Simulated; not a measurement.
**F started in the widest void in chalcopyrite ZnSnP2, 65 atoms, charge −1**

All numbers come from an electronic-structure code (PAW, plane waves, no spin–orbit coupling) at the single k point (¼, ¼, ¼) without its symmetry partners. The atoms were relaxed with PBEsol in a fixed cell; other functionals are single points on those atoms unless said otherwise. The valence top and gap of the host come from its small cell on a dense mesh, with the band extrema sought between the mesh points, lined up by the mean potential, PBEsol gap 0.80 eV, HSE06 gap 1.72 eV. The charge correction uses an assumed dielectric constant of 10.

Cell: a = 11.244 Å, b = 11.244 Å, c = 11.281 Å, α = 90.00°, β = 90.00°, γ = 90.00°.

Nearest atoms after relaxation, from the placed atom (for vacancies from the middle of the vacant sites): P at 2.45 Å, P at 2.46 Å, Sn at 2.57 Å, P at 2.61 Å, P at 2.63 Å, Sn at 2.71 Å, Sn at 2.77 Å, Zn at 2.82 Å.

Chemical potentials μ are those of reference phases of the elements at zero temperature by the same functional (the usual solids, diamond for C, grey Sn, and the molecules H2, N2, O2, F2, Cl2, Br2 and S8).

```tsv
functional	E(defect) − E(host) − Σ nμ + q·E_VBM (eV)	monopole (eV)	alignment (eV)	formation energy at E_F = VBM (eV)	moment (μB)	wall time, shared host
PBEsol	-1.13	0.18	-0.07	-1.02	0 (no spin)	6.3 s on NVIDIA GB200 (relaxation)
HSE06	-0.38	0.18	-0.06	-0.26	0 (no spin)	27 s on NVIDIA GB200
```

HSE06 one-electron levels near the gap (the ten most localised at most), from the host's valence top, not corrected for the charge's images:

```
level (eV)  spin  filling  atoms sharing it  element of the atom with most weight
     -0.27  both     2.00              49.9                                spread
     -0.24  both     2.00              51.1                                spread
```

All elements are taken at their own reference at once; growth conditions shift these energies, within the limits that competing phases set.

One k point and a cell of this size can leave errors of several tenths of an eV in such numbers.
